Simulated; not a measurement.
CdSiN2 as one 4-atom ordering (R3m) on the zincblende lattice at its r2SCAN geometry, run in a plane-wave code at 2 levels of theory. All values are calculated for a non-magnetic cell, which may be hypothetical.

The LDA input:
```yaml
crystal:
  lattice:
    - [1.5639065639, 0.9029218757, 5.7250019111]
    - [-1.5639065639, 0.9029218757, 5.7250019111]
    - [0.0, -1.8058437513, 5.7250019111]
  atoms:
    - { symbol: Cd, position: [0.9967035433, -0.0032964567, -0.0032964567] }
    - { symbol: Si, position: [0.4923137606, 0.4923137606, 0.4923137606] }
    - { symbol: "N", position: [0.3979882777, 0.3979882777, 0.3979882777] }
    - { symbol: "N", position: [0.8629944184, 0.8629944184, 0.8629944184] }
kpoints:
  mp_grid: { grid: [10, 10, 10] }
  band_path:
    path:
      - [0.0, 0.0, 0.0]
      - [-0.5, -0.5, -0.5]
      - [-0.5, -0.183249465, -0.816750535]
      - [-0.183249465, 0.183249465, -0.5]
      - [0.0, 0.0, -0.5]
      - [0.0, 0.3416247325, -0.3416247325]
      - [-0.3416247325, 0.0, -0.6583752675]
      - [-0.5, 0.0, -0.5]
      - [0.1, 0.1, 0.1]
    npoints: 1
hamiltonian:
  xc: lda
scf:
  occupations: { method: fermi_dirac, width: 0.02 }
  n_extra_bands: 5
output:
  forces: true
  stress: true
  eigenvalues: true
  write_density: true
  write_potential: true
  elf: true
  volumetric_format: npy
```

Main results, then, where recorded, the levels near the gap in eV from the Fermi energy (columns number the bands from 0), one row a point of the path (Γ, T, H₂, H₀, L, S₀, S₂, F, Γ–T (0.20)):
```
Crystal: 4 atoms, lattice volume = 48.505 Å³
Symmetry: 6 space group operations
Space group: R3m (ITA 160)
```
```
Basis set: ecut = 420 eV, 949 PW (Γ), FFT grids on a1−a2, a2, −a2+a3
k-points: 116 of 1000 (time reversal used)
SCF 1 converged in 7 iterations: F = -9475.205432 eV  dr2 = 4.44e-9
Free energy (F): -9475.205432 eV
Internal energy: -9475.205044 eV  (E = F + TS)
E sigma→0 (E₀):  -9475.205238 eV
Entropy (-TS):   -0.000388 eV (-0.097 meV/atom)
Fermi energy:    11.744258 eV
--- Forces (eV/Å), atoms counted from 1 ---
  atom   1  Cd      0.00000      0.00000      0.15519
  atom   2  Si      0.00000      0.00000      0.27775
  atom   3  N       0.00000      0.00000    -0.48625
  atom   4  N       0.00000      0.00000      0.05333
--- Stress (GPa, compression-positive) ---
       -5.166845       0.000000       0.000000
        0.000000      -5.166845       0.000000
        0.000000       0.000000      -5.906930
  P = ⅓ Tr σ = -5.4135 GPa (-54.135 kbar)
```
```tsv
band_14	band_15	band_16	band_17	band_18	band_19
-2.673	-0.303	-0.018	-0.018	2.674	6.292
-4.028	-0.097	-0.097	1.159	2.285	5.918
-3.693	-3.002	-1.970	3.566	4.075	5.504
-3.693	-3.002	-1.970	3.566	4.075	5.504
-4.431	-3.518	-0.938	1.766	4.228	5.208
-3.691	-3.065	-2.003	3.538	4.394	5.554
-3.691	-3.065	-2.003	3.538	4.394	5.554
-3.701	-2.632	-0.647	1.118	2.978	4.497
-2.883	-0.132	-0.025	-0.025	2.647	6.290
```

LDA gives no gap: the lowest nominally empty band dips 0.01 eV below the top of the last filled one (its bottom at Γ–T (0.20 of the way from Γ), the top at Γ), so the cell is a metal or semimetal at this level.

Q: In the first input these blocks are replaced (the band path and keys that only write files left aside):
```yaml
kpoints:
  mp_grid: { grid: [6, 6, 6] }
hamiltonian:
  xc: hse06
```
What comes out?

A:
```
Basis set: ecut = 420 eV, 949 PW (Γ), FFT grids on a1−a3, a2−a3, a3
k-points: 32 of 216 (time reversal used)
SCF 1 converged in 8 iterations: F = -9658.496312 eV  dr2 = 7.76e-11
Exchange kernel: α = 0.2500, screened, ω = 0.2079 Å⁻¹, Wigner–Seitz truncation, v(0) = 1044.0382 eV·Å³, q-mesh 6×6×6
SCF 2 stopped early in 8 iterations: F = -9662.481653 eV  dr2 = 2.02e-6
hybrid outer 1: dexx = +1.468e-2 eV, tail = 3.23e-5 eV
SCF 3 converged in 5 iterations: F = -9662.481607 eV  dr2 = 3.06e-10
hybrid outer 2: dexx = +3.906e-7 eV, tail = 2.29e-8 eV, Δε = 2.78e-3 eV, ΔF = 2.76e-2 eV/Å
SCF 4 converged in 2 iterations: F = -9662.481607 eV  dr2 = 9.55e-11
hybrid outer 3: dexx = +3.640e-10 eV, tail = 2.21e-10 eV, Δε = 1.35e-4 eV, ΔF = 9.48e-4 eV/Å
Free energy (F): -9662.481607 eV
Fermi energy:    11.715759 eV
--- Forces (eV/Å), atoms counted from 1 ---
  atom   1  Cd      0.00000      0.00000      0.21789
  atom   2  Si      0.00000      0.00000    -0.19153
  atom   3  N       0.00000      0.00000    -0.08335
  atom   4  N       0.00000      0.00000      0.05707
--- Stress (GPa, compression-positive) ---
       -0.740454       0.000000       0.000000
        0.000000      -0.740454       0.000000
        0.000000       0.000000      -2.447623
  P = ⅓ Tr σ = -1.3095 GPa (-13.095 kbar)
```
```tsv
band_14	band_15	band_16	band_17	band_18	band_19
-3.128	-0.328	-0.328	0.302	3.674	7.458
-4.657	-0.414	-0.414	1.903	3.222	7.023
-4.229	-3.591	-2.432	4.411	5.112	6.628
-4.229	-3.591	-2.432	4.411	5.112	6.628
-5.032	-4.072	-1.334	2.586	5.152	6.383
-4.216	-3.664	-2.466	4.414	5.421	6.635
-4.216	-3.664	-2.466	4.414	5.421	6.635
-4.270	-3.126	-1.033	1.848	3.826	5.701
-3.343	-0.336	-0.336	0.475	3.643	7.456
```
HSE06 gives a direct gap of 0.63 eV at Γ. With the atoms held, the mean pressure is -1.3 GPa (compression positive). (The program warns that its thresholds are loose for a hybrid's stress.)

Small level splittings and stresses of the hybrids carry the error of their coarser meshes.

Totals of different functionals can't be compared.

The runs are scalar-relativistic, without spin-orbit coupling.

Cost: 5 timed runs behind this (inputs of 4 atoms) needed 8.3 s to 2.3 min of wall time each (median 33 s), on 2 threads of Arm Neoverse V1. Of these: LDA single point, 8.5 s; r2SCAN relaxation, 33 s; HSE06 single point, 2.3 min. Launch command: `dft run input.yaml --threads 2 --pin off --max-ram 2211MiB --backend cpu --events-out ev --progress --plain --runs-dir out`. Each time covers all that its run computed. The hosts were shared, so the times are rough. The program was a development build.
